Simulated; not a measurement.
Theory: DFT PBE, scalar-relativistic, plane waves, PAW. All cells share a 420 eV cutoff and Γ-centred k meshes spaced at most about 0.3 Å⁻¹ (about 0.25 or finer for metals, 2π included). No spin polarisation.

These are static total energies at zero pressure.

Question: Order these relaxed structures of TeS2F2 by energy, lowest first, with the energy over the lowest of them.
1.

```xyz
5
Lattice="5.0076 0.0000 0.0000 -2.5038 4.3367 0.0000 0.0000 0.0000 4.0718" Properties=species:S:1:pos:R:3 pbc="T T T"
Te    0.0000    0.0000    0.0000
S     0.0000    2.8911    0.0000
S     2.5038    1.4456    0.0000
F     0.0000    2.8911    2.0359
F     2.5038    1.4456    2.0359
```

2.

```xyz
5
Lattice="-1.9752 1.9752 5.2481 1.9752 -1.9752 5.2481 1.9752 1.9752 -5.2481" Properties=species:S:1:pos:R:3 pbc="T T T"
Te    0.0000    0.0000    0.0000
S     0.0000    0.0000    6.2866
S     0.0000    0.0000    4.2096
F     1.9752    0.0000    2.6241
F     0.0000    1.9752    2.6241
```

3.

```xyz
5
Lattice="3.8647 0.0000 0.0000 0.0000 3.8647 0.0000 0.0000 0.0000 5.3789" Properties=species:S:1:pos:R:3 pbc="T T T"
Te    0.0000    0.0000    0.0000
S     1.9323    1.9323    4.3009
S     1.9323    1.9323    1.0779
F     1.9323    0.0000    2.6894
F     0.0000    1.9323    2.6894
```

4.

```xyz
5
Lattice="3.9337 0.0000 0.0000 -1.9669 3.4067 0.0000 0.0000 0.0000 7.2123" Properties=species:S:1:pos:R:3 pbc="T T T"
Te    0.0000    0.0000    0.0000
S     0.0000    2.2711    1.3912
S     1.9669    1.1356    5.8212
F     0.0000    2.2711    5.2056
F     1.9669    1.1356    2.0068
```

Answer: 4 (0 meV/atom), 1 (156 meV/atom), 2 (292 meV/atom), 3 (306 meV/atom). Forms: cell 4 P-3m1; cell 1 P6/mmm; cell 2 I4/mmm; cell 3 P4/mmm. Cell 2 holds S–S pairs (shortest 2.08 Å); cell 3 holds S–S pairs (shortest 2.16 Å) (bonds between like non-metal atoms; other contacts aren't counted). All come from invented guesses. The lowest form computed isn't among them: it has space group P6/mmm (No. 191), 25.7 Å³/atom and lies 30 meV/atom below the best shown.

The k mesh leaves some 4 meV/atom of noise in the energy of each metallic cell. Weakly bound directions are ill-defined at this level, which has no dispersion term (P-3m1, I4/mmm, P4/mmm), and this can change margins and order among such cells. Spin–orbit coupling, which can matter for Te, is left out. Cells relaxed within their symmetry can be saddle points. Some types were kept out of the candidates beforehand, so the set may lack a known form.
